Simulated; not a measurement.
## Structures of BiB3: which is lowest?

Plane-wave DFT with scalar-relativistic PAW potentials, cutoff 420 eV, Γ-centred meshes chosen by cell and gap, Gaussian smearing with energies taken to zero width. Every cell was relaxed (cell and atoms) in a run of its own, within the symmetry of its start. Functional: PBE.

Relaxed structures (starts from databases or built by putting these elements on another compound's sites):
A. Pm-3m, 4 atoms in the computed cell, a = 3.816 Å; sites (symmetry × multiplicity) B 4/mm.m × 3, Bi m-3m × 1; start: built
B. Fm-3m, 4 atoms in the computed cell, a = 6.012 Å; sites (symmetry × multiplicity) B -43m × 8 + m-3m × 4, Bi m-3m × 4; start: built

Question: Rank them by energy. Could pressure change the order?

Answer:
```csv
structure,group,E − E(lowest) (meV/atom),V (Å³/atom),gap on mesh (eV)
B,Fm-3m,0.0,13.58,0.00
A,Pm-3m,43,13.89,0.00
```

B is lowest, 43 meV/atom under A. The lowest is also the densest of these, so pressure wouldn't bring one of the others in at first order. Other structures may lie lower than all of these, and vibrations aren't counted.

Spin-orbit coupling is left out, which matters for the bands of heavy elements. For Tl, Pb and Bi spin-orbit coupling shifts energies too.

Time and hardware: of two timed runs behind this (PBE cell relaxation; inputs of 4 atoms), the shorter took 25 s of wall time and the longer 26 s, on one thread of Arm Neoverse V1. Launch command: `dft run input.yaml --threads 1 --pin off --max-ram 2560MiB --backend cpu --events-out ev --progress --plain --runs-dir out`. The hosts were shared with other jobs. The program was a development build.
